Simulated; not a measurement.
# AlSb: how the settings move a single-point run

How sensitive is a single-point run of AlSb to its settings? A reference run comes first, then one run with altered input.

Computed with an electronic-structure code (reference: DFT, r2SCAN, all-electron PAW with datasets made for the crystal, scalar-relativistic, unless a step's input says otherwise).

## 1. The starting structure

Symmetry: F-43m, No. 216, cubic system. The conventional cell has a = 6.185 Å, b = 6.185 Å, c = 6.185 Å, α = 90.00°, β = 90.00°, γ = 90.00°. Around Al (site symmetry -43m) lie 4 Sb at 2.68 Å. Sb (site symmetry -43m) has 4 Al at 2.68 Å as nearest neighbours.

Structure file:

```cif
data_structure
_symmetry_space_group_name_H-M 'F-43m'
_symmetry_Int_Tables_number 216
_cell_length_a 6.1850
_cell_length_b 6.1850
_cell_length_c 6.1850
_cell_angle_alpha 90.000
_cell_angle_beta 90.000
_cell_angle_gamma 90.000
_cell_volume 236.61
loop_
_atom_site_label
_atom_site_type_symbol
_atom_site_symmetry_multiplicity
_atom_site_Wyckoff_symbol
_atom_site_fract_x
_atom_site_fract_y
_atom_site_fract_z
_atom_site_occupancy
Al1 Al 4 a 0.00000 0.00000 0.00000 1
Sb1 Sb 4 d 0.25000 0.25000 0.75000 1
```

## 2. The reference run

File input.yaml:

```yaml
crystal:
  lattice:
    - [0.0, 3.0925211436, 3.0925211436]
    - [3.0925211436, 0.0, 3.0925211436]
    - [3.0925211436, 3.0925211436, 0.0]
  atoms:
    - { symbol: Al, position: [0.0, 0.0, 0.0] }
    - { symbol: Sb, position: [0.25, 0.25, 0.25] }
kpoints:
  mp_grid: { grid: [8, 8, 8] }
  band_path:
    path:
      - [0.0, 0.0, 0.0]
      - [-0.5, -0.5, 0.0]
      - [-0.375, -0.375, 0.25]
      - [-0.375, 0.0, 0.375]
      - [0.0, 0.0, 0.0]
      - [0.0, 0.0, 0.5]
      - [-0.5, -0.25, 0.25]
      - [-0.5, -0.5, 0.0]
    npoints: 8
scf:
  occupations: { method: fermi_dirac, width: 0.01 }
hamiltonian:
  xc: r2scan
  pseudopotentials: { kind: all_electron, datasets: crystal }
output:
  forces: true
  stress: true
  eigenvalues: true
  efg: { contact_densities: true }
```

Launch:

```console
$ dft run input.yaml --threads 1 --pin off --max-ram 2048MiB --backend cpu --events-out ev --progress --plain --runs-dir out
```

## 3. Again, with symmetry.detect false, lower_state_search light, dispersion d3bjatm

input.yaml, as its differences from that of step 2:

```diff
@@ -8,2 +8,3 @@
     - { symbol: Sb, position: [0.25, 0.25, 0.25] }
+  symmetry: { detect: false }
 kpoints:
@@ -23,2 +24,3 @@
   occupations: { method: fermi_dirac, width: 0.01 }
+  lower_state_search: light
 hamiltonian:
@@ -26,2 +28,3 @@
   pseudopotentials: { kind: all_electron, datasets: crystal }
+  dispersion: d3bjatm
 output:
```

What does the calculation give? Wanted: for each run, ending; energy change; pressure; gap; force.

**Answer**, as computed:

```tsv
run	ending	energy change	pressure (GPa)	gap (eV)	force (eV/Å)	cycles	time
reference	converged	0	-0.2	1.53	0.00	8	15 s
1: symmetry.detect false, lower_state_search light, dispersion d3bjatm	converged	-136.6 meV/atom (with the dispersion term)	-0.9	1.53	0.00	8	74 s
```

Residual by cycle in the longest SCF loop of each run; runs are numbered as in the table. The quantity is the density residual dr2, in eV.

```tsv
cycle	reference	run 1
1	0.53	0.53
2	0.0997	0.0998
3	0.0207	0.0207
4	2.6e-4	2.6e-4
5	2.9e-5	2.9e-5
6	2.2e-7	2.2e-7
7	2.0e-8	2.0e-8
8	9.2e-10	9.3e-10
```

**Reading.** The energy moves by -136.6 meV/atom, nearly all of it the dispersion term itself (-136.6 meV/atom); that offset belongs to the model and is no gain or loss of stability; the pressure goes from -0.2 to -0.9 GPa.

Cost: of two timed runs behind this (inputs of 2 atoms), the shorter needed 15 s of wall time and the longer 74 s, on one thread of AMD EPYC 7R43 (Zen 3). The hosts were shared with other jobs. The program was a development build.
